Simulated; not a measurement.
KBiTe2, ordered on the rocksalt lattice (R-3m) with 4 atoms a cell, relaxed with r2SCAN in a plane-wave code. Space group R-3m (No. 166), trigonal; a = 4.566 Å, c = 24.759 Å in the conventional setting, 37.25 Å³ an atom. K is surrounded by 6 Te at 3.54 Å; Bi is surrounded by 6 Te at 3.17 Å; Te is surrounded by 3 Bi at 3.17 Å and 3 K at 3.54 Å.

The axes x, y and z are those of this cell:
```yaml
crystal:
  lattice:
    - [2.28302, 1.31810, 8.25300]
    - [-2.28302, 1.31810, 8.25300]
    - [0.00000, -2.63620, 8.25300]
  atoms:
    - { symbol: K, position: [0.00000, 0.00000, 0.00000] }
    - { symbol: Bi, position: [0.50000, 0.50000, 0.50000] }
    - { symbol: Te, position: [0.23778, 0.23778, 0.23778] }
    - { symbol: Te, position: [0.76222, 0.76222, 0.76222] }
```

Unstrained: With HSE06 the valence top lies at k = (-0.089, 0.005, 0.104) and the conduction bottom at T, 1.609 eV higher; the smallest vertical gap, at T, is 1.847 eV. Meshes: HSE06 4×4×4. Strains are changes of length per length. After each strain the atoms were relaxed again with r2SCAN within the symmetry that the strain leaves, so tilts or polar shifts that break it weren't tested; points keep the names that they have in the unstrained zone. Note: simulated data, non-magnetic, for a generated structure that need not be the stable one.

Problem. For epitaxial -5.0 % in the xy plane, how far does the free direction move, and what happens to the gap?

Solution. The normal strain at zero normal stress is +4.14 %, 0.83 of the in-plane strain with the sign turned. HSE06: the gap goes from 1.609 to 1.939 eV (+0.330 eV); the edges go from (-0.089, 0.005, 0.104) → T to (0.417, -1/2, -0.417) → T.

Problem. Estimate what isotropic +2.5 % on every length does to the gap.

Solution. HSE06: the gap goes from 1.609 to 1.460 eV (-0.149 eV); the edges go from (-0.089, 0.005, 0.104) → T to Γ–S₀ (0.29) → T.

Problem. Estimate what isotropic -5.0 % on every length does to the gap.

Solution. HSE06: the gap goes from 1.609 to 1.929 eV (+0.320 eV); the edges go from (-0.089, 0.005, 0.104) → T to (-0.094, -0.003, 0.091) → T.

Spin-orbit coupling is left out; in compounds of Pb, Bi, Tl or Hg it can lower a gap by up to about 1 eV, split its edges or invert the bands.

Where an edge lies off the special points, it is a point of the mesh or the k point where a search put PBE's edge or least direct gap, reused for the other functionals, whose own edges may lie a little apart.

Coordinates of k points refer to the reciprocal vectors of the primitive cell of the runs.

Cost: 4 timed runs behind this (HSE06 single point; inputs of 4 atoms) took 5.7 to 7.9 min of wall time each, on 2 threads (processor not recorded). Launch command: `dft run input.yaml --threads 2 --pin off --max-ram 2211MiB --backend cpu --events-out ev --progress --plain --runs-dir out`. The program was a development build.
